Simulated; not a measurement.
# Na2Te (antifluorite structure)

Method: PBEsol, scalar-relativistic; no spin polarisation; PAW, 420 eV, Γ-centred 8×8×8 mesh, 0.05 eV Gaussian smearing; PAW files: the program's generated set soft_2.

```xyz
3
Lattice="0.0000 3.6251 3.6251 3.6251 0.0000 3.6251 3.6251 3.6251 0.0000" Properties=species:S:1:pos:R:3 pbc="T T T"
Na    1.8125    1.8125    1.8125
Na    5.4376    5.4376    5.4376
Te    0.0000    0.0000    0.0000
```

The start was a prototype's sites filled with these elements; the Crystallography Open Database holds the compound in this structure.

Path: Γ–X–U | K–Γ–L–W–X, with Γ = (0.000, 0.000, 0.000), X = (0.500, 0.000, 0.500), U = (0.625, 0.250, 0.625), K = (0.375, 0.375, 0.750), L = (0.500, 0.500, 0.500), W = (0.500, 0.250, 0.750) in reciprocal vectors of the calculation's cell.

Question: Is it a metal or an insulator, and if it has a gap, where are the band edges on this path?

Answer: An insulator with a gap of 2.02 eV on the path, the valence band topping at Γ and the conduction band bottoming at Γ; the smallest direct gap is 2.02 eV.

Levels between -3 and 4 eV from the Fermi level at the path's named points:
```tsv
point	below E_F (eV)	above E_F (eV)
Γ	-1.01 -1.01 -1.01	1.01
X	-2.71 -1.62 -1.62	1.93 3.13
U and K	-2.47 -2.15 -1.49	2.54 4.00
L	-2.87 -1.21 -1.21	2.47
W	-2.25 -2.25 -1.76	3.03
```

Formal charges Na⁺, Te²⁻ balance and leave closed shells on every ion, so a band insulator is expected, and the gap is 2.02 eV.

Within 0.6 eV of the edges the projected states are 98 % Te 5p at the top of the valence band and 64 % Na 3s at the bottom of the conduction band. Crossing the gap moves an electron from the anion's filled p shell to the metal's empty orbitals, as in polar semiconductors.

Kohn–Sham gaps of semilocal functionals lie under measured ones, often by a third or more. Spin–orbit coupling, which matters for such heavy elements, is left out.

Time and hardware: the PBEsol single point behind this (3 atoms in its input) took 1.5 s of wall time on 4 threads (processor not recorded). The program was a development build.
